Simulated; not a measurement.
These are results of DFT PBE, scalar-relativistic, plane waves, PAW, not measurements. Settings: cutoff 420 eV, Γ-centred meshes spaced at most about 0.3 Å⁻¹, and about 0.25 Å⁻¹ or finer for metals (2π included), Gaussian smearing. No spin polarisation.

These are static total energies at zero pressure.

Two relaxed structures of Si2As2O:

A.

```
Si As O
1.0
     3.60692    0.00000    0.00000
    -1.80346    3.12369    0.00000
     0.00000    0.00000    7.10888
Si As O
2 2 1
Direct
  0.33333 0.66667 0.61340
  0.66667 0.33333 0.38660
  0.33333 0.66667 0.20045
  0.66667 0.33333 0.79955
  0.00000 0.00000 0.00000
```

B.

```
Si As O
1.0
     4.31517    0.00000    0.00000
     0.00000    4.31517    0.00000
     0.00000    0.00000   10.37518
Si As O
4 4 2
Cartesian
  0.0000 0.0000 0.0000
  2.1576 2.1576 0.0000
  0.0000 2.1576 6.3440
  2.1576 0.0000 4.0312
  0.0000 0.0000 5.1876
  2.1576 2.1576 5.1876
  0.0000 2.1576 8.8163
  2.1576 0.0000 1.5589
  0.0000 2.1576 0.7907
  2.1576 0.0000 9.5844
```

Question: Which would you expect to be lower, and how large is the difference?

Answer: They are level within the accuracy (2 meV/atom apart, with A the lower in these runs). A has space group P-3m1 (No. 164), 16.0 Å³/atom and no gap on its mesh; B has space group P4/nmm (No. 129), 19.3 Å³/atom and no gap. Counting As or Si atoms around O (for each partner element, those within 1.25 times its shortest distance or 1.15 times the sum of covalent radii, where it is the nearest in units of that sum or under 1.3; the shortest distance is added where it exceeds 1.18 times the sum of covalent radii), A has O 6 from 2.5 Å and B has O 5 from 2.3 Å. Even the lower one lies +0.19 eV/atom against the reference forms of the elements (uncorrected), so neither is stable at this level. Both come from invented guesses. The lowest form computed isn't among them: it has space group P6/mmm (No. 191), 17.1 Å³/atom and lies 0.48 eV/atom below the best shown.

The k mesh leaves some 4 meV/atom of noise in the energy of each metallic cell. Cells relaxed within their symmetry can be saddle points. Some types were kept out of the candidates beforehand, so the set may lack a known form.
